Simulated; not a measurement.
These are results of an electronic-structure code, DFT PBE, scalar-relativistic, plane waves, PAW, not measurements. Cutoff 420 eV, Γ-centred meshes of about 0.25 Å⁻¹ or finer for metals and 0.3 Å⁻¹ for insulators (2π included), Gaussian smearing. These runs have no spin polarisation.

These are static total energies at zero pressure.

Two relaxed structures of TiBrF₃:

1. Space group R3m (No. 160), trigonal, a = 7.813 Å, c = 8.229 Å. Around Ti lie 3 F at 1.76 Å and 1 Br at 2.35 Å; around Br lies 1 Ti at 2.35 Å; F is surrounded by 1 Ti at 1.76 Å.

2. Space group R3m (No. 160), trigonal, a = 8.959 Å, c = 6.459 Å. Ti has 3 F at 1.76 Å and 1 Br at 2.34 Å; Br has 1 Ti at 2.34 Å; F is surrounded by 1 Ti at 1.76 Å.

Question: Which would you expect to be lower, and how large is the difference?

Answer: They are level within the accuracy (1 meV/atom apart, with cell 2 the lower in these runs). Cell 1 has space group R3m (No. 160), 29.0 Å³/atom and a gap of 3.63 eV on its mesh; cell 2 has space group R3m (No. 160), 29.9 Å³/atom and a gap of 3.58 eV. Both come from trial cells of a structure search.

Weakly bound directions are ill-defined at this level, which has no dispersion term (R3m at 29.0 Å³/atom, R3m at 29.9 Å³/atom), and this can change margins and order among such cells. Kohn–Sham gaps at this level usually fall short of measured ones. Trial moments fell under 0.15 μB along the way in R3m; another start might hold them. With atoms moved at random, cell 1 and cell 2 came back.

Cost: 3 of the runs behind this (PBE cell relaxation; inputs of 5 atoms) took 20 to 57 s of wall time each, on one thread of Arm Neoverse V2. Launch command: `dft run input.yaml --threads 1 --pin off --max-ram 2560MiB --backend cpu --events-out ev --progress --plain --runs-dir out`. The hosts were shared with other jobs. The program was a development build.
